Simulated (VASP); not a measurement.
# VOF₃: screened Coulomb integrals of an active space by constrained RPA

VOF₃, molecule in box, 5 atoms in the cell.

| Functional | Screened Coulomb integral, mean over all pairs of target states (eV) | Bare Coulomb integral, mean over all pairs (eV) | Time (s) |
|---|---|---|---|
| LDA | 8.30 | 11.93 | 955 |
| PBE | 8.32 | 12.00 | 957 |
| r2SCAN | 8.58 | 12.17 | 1080 |
| PBE0 | 8.90 | 12.19 | 988 |
| HSE06 | 8.76 | 12.20 | 1039 |

Limits: the cutoff lies under the usual one of these potentials, so the numbers hold a basis-set error; bands 19 and 20 have equal energies; bands 21 and 22 have equal energies, and equal levels are mixed arbitrarily, so single integrals with them aren't fixed; the molecule sits in a small periodic box, whose images bear on all the integrals, and no larger one was tried.

## Input of the first row

INCAR.step1:
```
SYSTEM = VOF3
ENCUT = 420 ; PREC = Accurate
ISMEAR = -1 ; SIGMA = 0.02
LASPH = .TRUE. ; EDIFF = 1E-7
GGA = CA ; ALGO = Normal
NELM = 150 ; LWAVE = .TRUE.
LCHARG = .FALSE.
```

INCAR.step2, as INCAR.step1 but for:
```
- ALGO = Normal
- NELM = 150
+ ALGO = Exact
+ NELM = 1
+ NBANDS = 140
+ LOPTICS = .TRUE.
```

INCAR.step3:
```
SYSTEM = VOF3
ENCUT = 420 ; PREC = Accurate
ISMEAR = -1 ; SIGMA = 0.02
LASPH = .TRUE. ; GGA = CA
ALGO = CRPA ; NBANDS = 140
ENCUTGW = 90 ; PRECFOCK = Fast
LOCALIZED_BASIS = BLOCH ; LWAVE = .FALSE.
LCHARG = .FALSE. ; NCRPA_BANDS = 19 20 21 22
NTARGET_STATES = 19 20 21 22
```

KPOINTS:
```
k-points
0
Gamma
  1 1 1
```

POSCAR:
```
VOF3
1.0
    7.6000000000      0.0000000000      0.0000000000
    0.0000000000      7.1700000000      0.0000000000
    0.0000000000      0.0000000000      7.4600000000
O V F
1 1 3
Direct
    0.5870723700      0.3747977700      0.6649195700
    0.5135855200      0.4936680700      0.5099866100
    0.3288881600      0.6066108800      0.5839812400
    0.4631118300      0.3486610900      0.3350804300
    0.6711118400      0.6513389100      0.4471983900
```

Commands (each step's output is kept before the next begins):
```
cat potpaw_LDA.64/O_GW/POTCAR potpaw_LDA.64/V_sv_GW/POTCAR potpaw_LDA.64/F_GW/POTCAR > POTCAR
cp INCAR.step1 INCAR
mpirun -np 4 vasp_std > vasp.out
cp INCAR.step2 INCAR
mpirun -np 4 vasp_std > vasp.out
cp INCAR.step3 INCAR
mpirun -np 4 vasp_std > vasp.out
```

Changes of the last row against the first:
```
(all steps)
- GGA = CA
+ GGA = PE
+ LHFCALC = True
+ HFSCREEN = 0.2
- cat potpaw_LDA.64/O_GW/POTCAR potpaw_LDA.64/V_sv_GW/POTCAR potpaw_LDA.64/F_GW/POTCAR > POTCAR
+ cat potpaw_PBE.64/O_GW/POTCAR potpaw_PBE.64/V_sv_GW/POTCAR potpaw_PBE.64/F_GW/POTCAR > POTCAR
```

VASP 6.6.1 took 955 s on 4 cores (Intel Xeon Platinum 8488C (Sapphire Rapids)), a shared host.
